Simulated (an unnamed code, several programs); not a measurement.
SrCa2S3, ordered on the rocksalt lattice (I4/mmm) with 6 atoms a cell, relaxed with PBE in the unnamed code (plane waves, PAW): it is tetragonal, I4/mmm (No. 139); a = 4.133 Å, c = 17.473 Å in the conventional setting, 24.88 Å³ an atom. Around Ca lie 6 S at 2.82–2.94 Å; around S lie 5 Ca at 2.82–2.92 Å and 1 Sr at 2.98 Å; around S lie 4 Sr at 2.92 Å and 2 Ca at 2.94 Å; around Sr lie 6 S at 2.92–2.98 Å. The cell was then scaled with its shape and fractional coordinates held, which makes it stiffer than a relaxed compression. Values at 0 K without nuclear motion; spin polarisation is off, and the phase may be a hypothetical one.

```csv
V (Å³/atom),E (meV/atom)
23.385,16.71
24.877,0.00
25.624,3.57
26.370,13.57
```

(1) Pass a cubic E = c₀ + c₁u + c₂u² + c₃u³, with u = V − 25.064 Å³, through these points.

(2) Where is the minimum, and what bulk modulus follows?

(3) Predict the energy and the pressure at the withheld volume, 24.131 Å³.

## Answers

(1) c₀ = 0.23, c₁ = +2.450, c₂ = 6.542, c₃ = -0.4553 (meV and Å³).

(2) dE/du = 0 at u = -0.184, so V₀ = 24.88 Å³. B = V₀ d²E/dV² = 24.88 × (2c₂ + 6c₃u) = 24.88 × 13.586 = 338 meV/Å³, and 1 meV/Å³ is 0.16022 GPa: 54 GPa. A third-order Birch-Murnaghan fit to all five points gives 24.88 Å³ and 54 GPa.

(3) With u = -0.933: E ≈ 4.01 meV and P = −dE/dV ≈ +1.75 GPa. The run gives 3.96 meV and, from its stress, +1.74 GPa.

Timing: 5 of the runs behind this (PBE single point; inputs of 6 atoms) needed 7 to 8.1 s of wall time each (median 7.3 s), on 2 threads of Arm Neoverse V2. Launch command: `dft run input.yaml --threads 2 --pin off --max-ram 3686MiB --backend cpu --events-out ev --progress --plain --runs-dir out`. The hosts were shared, and the unnamed code was a development build.
